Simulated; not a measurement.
The calculation used an electronic-structure code, DFT PBE, scalar-relativistic, plane waves, PAW. Settings: cutoff 420 eV, Γ-centred meshes spaced at most about 0.3 Å⁻¹, and about 0.25 Å⁻¹ or finer for metals (2π included), Gaussian smearing. No spin polarisation.

Temperature and zero-point effects are left out.

Compare these two cells of Na2Yb3P, each relaxed at this level.

A. Space group P-6m2 (No. 187), hexagonal, a = 4.479 Å, c = 13.661 Å. Around Na lie 1 Na at 3.58 Å and 3 Yb at 3.84 Å; Yb on a site of symmetry -6m2 has 3 P at 2.59 Å and 6 Yb at 3.40 Å; Yb on a site of symmetry 3m has 3 Yb at 3.40 Å, 3 P at 3.40 Å, 3 Na at 3.84 Å and 7 Yb at 4.41–4.48 Å; P is surrounded by 3 Yb at 2.59 Å and 6 Yb at 3.40 Å.

B. Space group P6/mmm (No. 191), hexagonal, a = 5.678 Å, c = 6.170 Å. Around Na lie 2 Yb at 3.08 Å, 3 Yb at 3.28 Å and 3 Na at 3.28 Å; Yb on a site of symmetry -6m2 is surrounded by 2 Na at 3.08 Å, 3 P at 3.28 Å and 3 Yb at 3.28 Å; Yb on a site of symmetry 6/mmm has 2 P at 3.08 Å and 6 Na at 3.28 Å; P is surrounded by 2 Yb at 3.08 Å and 6 Yb at 3.28 Å.

Question: Which form is favoured at zero pressure, and by what margin per atom?

Answer: A is lower, by 184 meV/atom. A has space group P-6m2 (No. 187), 39.5 Å³/atom and no gap on its mesh; B has space group P6/mmm (No. 191), 28.7 Å³/atom and no gap. Counting Na or Yb atoms around P (for each partner element, those within 1.25 times its shortest distance or 1.15 times the sum of covalent radii, where it is the nearest in units of that sum or under 1.3), A has P 3 and B has P 8. The lower one is the more open, so pressure narrows the difference. Both come from invented guesses. The lowest form computed isn't among them: it has space group P4/mmm (No. 123), 31.3 Å³/atom and lies 167 meV/atom below the best shown.

The 4f shell of Yb is treated without a Hubbard U. Cells relaxed within their symmetry can be saddle points. Some candidate types were left out of the draw beforehand, so a known form may be missing.
